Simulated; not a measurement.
An input:

```yaml
crystal:
  lattice:
    - [4.8249511243, 0.0, 0.0]
    - [0.0, 4.8249511243, 0.0]
    - [0.0, 0.0, 4.8249511243]
  atoms:
    - { symbol: V, position: [0.0, 1.0, 0.0] }
    - { symbol: V, position: [0.5, 0.5, 0.5] }
    - { symbol: V, position: [0.25, 0.0, 0.5] }
    - { symbol: V, position: [0.75, 0.0, 0.5] }
    - { symbol: V, position: [0.5, 0.25, 1.0] }
    - { symbol: V, position: [0.5, 0.75, 0.0] }
    - { symbol: V, position: [1.0, 0.5, 0.25] }
    - { symbol: V, position: [1.0, 0.5, 0.75] }
hamiltonian:
  xc: rpbe
  pseudopotentials:
    kind: paw
    paw:
      V: "pseudopotentials/V.paw"
basis:
  ecutwfc: 420
  fft_grid_basis: typed
kpoints:
  mp_grid: { grid: [7, 7, 7], shift: [0, 0, 0] }
magnetization:
  spin_polarized: false
scf:
  occupations: { method: fermi_dirac, width: 0.1 }
```

and its output:

```
Engine: dft, x86_64-unknown-linux-gnu
Pseudopotentials: kind: paw
Pseudopotential: V, paw, valence charge 13, recommended cutoff 420 eV (normal) 
Functional definition: RPBE
  parameter kappa = 0.804
  parameter beta = 0.06672455060314922
  exchange = rpbe_x(kappa = kappa, mu = beta*pi^2/3)
  correlation = pbe_c(beta = beta)
Crystal: 8 atoms, lattice volume = 112.326 Å³
Basis set: ecut = 420 eV, 2205 PW (Γ)
Bands: 63, of which v1, the nominal top of the filled ones, is band 52 counted from 1 (51 counted from 0)
Symmetry: 48 space group operations
Space group: Pm-3n (ITA 223), of the structure as read, at distance tolerance 4.8e-5 Å
k-points: 20 of 343
Non-local potential: V, projectors of the file, l = 0: 3, l = 1: 2, l = 2: 3, l = 3: 1
PAW form: soft (Blöchl's): semilocal exchange-correlation on the pseudo side does not see the compensation charge
PAW frozen core: V, regenerated for the run's functional, and the local potential with it (the file was generated under x = pbe(κ = 0.804, μ = 0.2195149727645171), c = pbe(β = 0.06672455060314922))
PAW one-centre angular grid: V, 590 points (default); XC on 64 Gauss nodes
Initial density: superposition of atomic densities (neutral atoms: chi_scale 0, normalization atom), corrected by the library's trained network
Initial wavefunctions: pseudopotential atomic-orbital guess
Functional: x = rpbe, c = pbe(β = 0.06672455060314922)
SCF iter   1: F=—  HF=-23334.448471 eV  |F-HF|=—  |Δ(HF+E_count)|=         —  Δρ=1.01e-2  dr2=8.80e-2  ethr=1.77e-3  ⟨swp⟩=5.9  Hψ=4351  notcnv=0
SCF iter   2: F=—  HF=-23334.439274 eV  |F-HF|=—  |Δ(HF+E_count)|=   9.20e-3  Δρ=4.75e-3  dr2=1.48e-2  ethr=8.46e-5  ⟨swp⟩=1.2  Hψ=1469  notcnv=0
SCF iter   3: F=—  HF=-23334.438473 eV  |F-HF|=—  |Δ(HF+E_count)|=   8.01e-4  Δρ=1.21e-3  dr2=6.26e-4  ethr=1.42e-5  ⟨swp⟩=2.0  Hψ=1599  notcnv=0
SCF iter   4: F=—  HF=-23334.438682 eV  |F-HF|=—  |Δ(HF+E_count)|=   2.09e-4  Δρ=2.36e-4  dr2=5.49e-5  ethr=6.02e-7  ⟨swp⟩=2.0  Hψ=1682  notcnv=0
SCF iter   5: F=—  HF=-23334.438688 eV  |F-HF|=—  |Δ(HF+E_count)|=   5.62e-6  Δρ=7.19e-5  dr2=3.21e-6  ethr=5.28e-8  ⟨swp⟩=2.1  Hψ=1814  notcnv=0
SCF iter   6: F=—  HF=-23334.438688 eV  |F-HF|=—  |Δ(HF+E_count)|=   4.48e-7  Δρ=2.15e-5  dr2=4.20e-7  ethr=3.08e-9  ⟨swp⟩=3.0  Hψ=2707  notcnv=0
SCF iter   7: F=-23334.438688 eV  HF=-23334.438688 eV  |F-HF|=8.98e-9  |Δ(HF+E_count)|=   2.23e-8  Δρ=5.45e-6  dr2=2.37e-8  ethr=9.62e-11  ⟨swp⟩=3.0  Hψ=2565  notcnv=0
SCF 1 converged in 7 iterations: F = -23334.438688 eV  dr2 = 2.37e-8
SCF converged after 7 iterations
Free energy (F): -23334.438688 eV
Harris-Foulkes:  -23334.438688 eV  (|F-HF|=8.98e-9)
Internal energy: -23334.072899 eV  (E = F + TS)
E sigma→0 (E₀):  -23334.255794 eV
Entropy (-TS):   -0.365789 eV (-45.724 meV/atom)
Fermi energy:    15.865846 eV
--- Per-component energies (eV) ---
  E_band       = -1240.374952
  E_kinetic    = 2682.843135
  E_local      = -7418.059488  (includes V_loc(G=0)·N_el)
  E_nonlocal   = -377.141313
  E_hartree    = 3382.565113
  E_xc         = -1043.397770
  E_vxc        = -1320.252179  (∫ρ·V_xc dr)
  E_paw        = -8932.918456  (= ΣΔE_a)
  E_vpaw       = -1572.905737  (= ΣTr[D̂ρ^β])
  E_aug_tail   = 0.002214  (compensation charges beyond the density's cutoff)
  E_ewald      = -11627.551523
  E_core_change = -0.414812  (= ΣΔE_core)
  E_smearing   = -0.365789  (= −TS)
  E_closure    = -0.000000  (closes the sum)
  Σ components = -23334.438688   (vs F -23334.438688, Δ=0.00e0)
```

Command:

```sh
dft run input.yaml --threads 4 --pin off --max-ram 8192MiB --backend cpu --events-out ev --progress --plain --runs-dir out
```

On 4 threads of AMD EPYC 9R45 96-Core Processor (Zen 5) (shared host) this took about 0.96 s of wall time and 3.1 s of CPU time, with 0.55 GiB at the peak.
